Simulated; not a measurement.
# Tl, A15: geometry optimisation

These are results of DFT, RPBE, plane waves (420 eV) with PAW, scalar-relativistic, not measurements. The PAW files were generated under PBE, with cores re-solved for the functional.

k-point mesh 4×4×4, Fermi-Dirac smearing 0.1 eV, no spin polarisation. Cell and atoms relax.

Starting structure:

```
Tl
1.0
     6.07587    0.00000    0.00000
     0.00000    6.07587    0.00000
     0.00000    0.00000    6.07587
Tl
8
Cartesian
  0.0000 0.0000 0.0000
  3.0379 3.0379 3.0379
  1.5190 0.0000 3.0379
  4.5569 0.0000 3.0379
  3.0379 1.5190 0.0000
  3.0379 4.5569 0.0000
  0.0000 3.0379 1.5190
  0.0000 3.0379 4.5569
```

Question: What cell does the relaxation end in?

Answer: Pm-3n with a = 6.481 Å; 34.03 Å³ per atom against 28.04 at the start (21.4 %).

Question: How much energy does the relaxation gain?

Answer: 98.9 meV per atom.

Cost: the RPBE relaxation behind this (8 atoms in its input) needed 10 s of wall time on 4 threads of Arm Neoverse V1, with a peak memory of 0.73 GiB. The host was shared, so the time is rough. The program was a development build.
